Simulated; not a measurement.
## CsBr (rocksalt): G0W0 against its settings

CsBr built on the rocksalt prototype, relaxed with r2SCAN; one-shot G0W0 without spin-orbit coupling. No spin polarisation. The prototype was imposed, so other structures may be more stable.

```cif
data_structure
_symmetry_space_group_name_H-M 'Fm-3m'
_symmetry_Int_Tables_number 225
_cell_length_a 7.3139
_cell_length_b 7.3139
_cell_length_c 7.3139
_cell_angle_alpha 90.000
_cell_angle_beta 90.000
_cell_angle_gamma 90.000
_cell_volume 391.25
loop_
_atom_site_label
_atom_site_type_symbol
_atom_site_symmetry_multiplicity
_atom_site_Wyckoff_symbol
_atom_site_fract_x
_atom_site_fract_y
_atom_site_fract_z
_atom_site_occupancy
Cs1 Cs 4 a 0.00000 0.00000 0.00000 1
Br1 Br 4 b 0.50000 0.00000 0.00000 1
```

Gaps are read over the mesh points alone. G0W0 values are finite-basis, finite-mesh values.
```json
{"start": "r2SCAN", "potentials": "PAW", "frequency model": "contour deformation", "mesh": "4×4×4", "empty bands": "222", "screening cutoff (eV)": "100", "Kohn-Sham gap (eV)": "4.91", "G0W0 gap (eV)": "6.88"}
{"start": "r2SCAN", "potentials": "PAW", "frequency model": "contour deformation", "mesh": "4×4×4", "empty bands": "536", "screening cutoff (eV)": "180", "Kohn-Sham gap (eV)": "4.91", "G0W0 gap (eV)": "7.05"}
{"start": "r2SCAN", "potentials": "PAW", "frequency model": "contour deformation", "mesh": "4×4×4", "empty bands": "1040", "screening cutoff (eV)": "260", "Kohn-Sham gap (eV)": "4.91", "G0W0 gap (eV)": "7.11"}
{"start": "HSE06", "potentials": "PAW", "frequency model": "contour deformation", "mesh": "4×4×4", "empty bands": "536", "screening cutoff (eV)": "180", "Kohn-Sham gap (eV)": "5.47", "G0W0 gap (eV)": "7.31"}
{"start": "PBE", "potentials": "PAW", "frequency model": "contour deformation", "mesh": "4×4×4", "empty bands": "536", "screening cutoff (eV)": "180", "Kohn-Sham gap (eV)": "4.35", "G0W0 gap (eV)": "6.79"}
{"start": "PBE0", "potentials": "PAW", "frequency model": "contour deformation", "mesh": "4×4×4", "empty bands": "536", "screening cutoff (eV)": "180", "Kohn-Sham gap (eV)": "6.19", "G0W0 gap (eV)": "7.54"}
{"start": "r2SCAN", "potentials": "PAW", "frequency model": "Godby-Needs pole", "mesh": "4×4×4", "empty bands": "536", "screening cutoff (eV)": "180", "Kohn-Sham gap (eV)": "4.91", "G0W0 gap (eV)": "6.99"}
{"start": "r2SCAN", "potentials": "PAW", "frequency model": "contour deformation", "mesh": "6×6×6", "empty bands": "158", "screening cutoff (eV)": "80", "Kohn-Sham gap (eV)": "4.91", "G0W0 gap (eV)": "6.79"}
{"start": "r2SCAN", "potentials": "norm-conserving", "frequency model": "contour deformation", "mesh": "4×4×4", "empty bands": "536", "screening cutoff (eV)": "180", "Kohn-Sham gap (eV)": "4.91", "G0W0 gap (eV)": "6.99"}
```

Over the mesh points the r2SCAN gap of 4.91 eV becomes a quasiparticle gap of 7.11 eV (direct at Γ), a change of +2.20 eV. Renormalisation factors Z lie between 0.81 and 0.87.

Raising bands and cutoff together moves the gap by +0.17 eV (100 to 180 eV), then +0.06 eV (180 to 260 eV); the last step is still large, so the basis limit isn't reached. Starting from HSE06 (5.47 eV against r2SCAN's 4.91 eV) gives 7.31 eV, +0.26 eV from G0W0@r2SCAN at the same screening cutoff. Starting from PBE (4.35 eV against r2SCAN's 4.91 eV) gives 6.79 eV, -0.26 eV from G0W0@r2SCAN at the same screening cutoff. Starting from PBE0 (6.19 eV against r2SCAN's 4.91 eV) gives 7.54 eV, +0.49 eV from G0W0@r2SCAN at the same screening cutoff. The Godby-Needs plasmon pole differs from contour deformation by -0.06 eV. Norm-conserving potentials (wave cutoff 600 eV against 500 eV) shift the quasiparticle gap by -0.06 eV and the r2SCAN gap by 0.00 eV. r2SCAN runs take a wave cutoff of 500 eV.

Timing: 9 timed runs behind this (inputs of 2 atoms) took 30 to 58 s of wall time each (median 42 s), on one NVIDIA H100 GPU, with 2 threads of AMD EPYC 7R13 (Zen 3). The hosts were shared, so the times are rough. The program was a development build.
